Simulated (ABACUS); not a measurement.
YN: single point with PBE

Crystal: YN.

```xyz
2
Lattice="3.3549 0.0000 0.0000 -1.6774 2.9054 0.0000 0.0000 0.0000 3.0527" Properties=species:S:1:pos:R:3 pbc="T T T"
Y     1.6775    0.9685    0.0000
N     0.0000    1.9370    1.5264
```

The cell was built by a generator and needn't be a form met in nature.

```json
{
  "Program": "ABACUS 3.10.1",
  "Task": "single point",
  "Functional": "PBE",
  "Potentials or basis": "PseudoDojo NC SR 0.4.1 PBE standard",
  "Cutoff": "1143 eV",
  "Density cutoff": "4572 eV",
  "Basis": "plane waves",
  "k mesh": "9 × 9 × 9",
  "Occupations": "fermi-dirac, width 0.05 eV",
  "Spin": "no spin polarisation"
}
```

- Pressure: 0.0 GPa
- Band gap on the k mesh: 0.11 eV, direct

Levels at points of the mesh, in eV from the valence-band top:
```tsv
k point	band 5	band 6	band 7	band 8	band 9	band 10	band 11	band 12
(0.00, 0.00, 0.00)	-13.22	-1.63	-1.63	0.00	0.11	3.07	5.78	5.78
```

Wall time 74 s on 4 MPI ranks on Intel(R) Xeon(R) Platinum 8375C CPU @ 2.90GHz (Ice Lake), with other jobs on the host, peak memory 0.48 GiB a rank.

Caveat: an odd mesh through Γ misses points on the zone boundary, where band edges often lie.
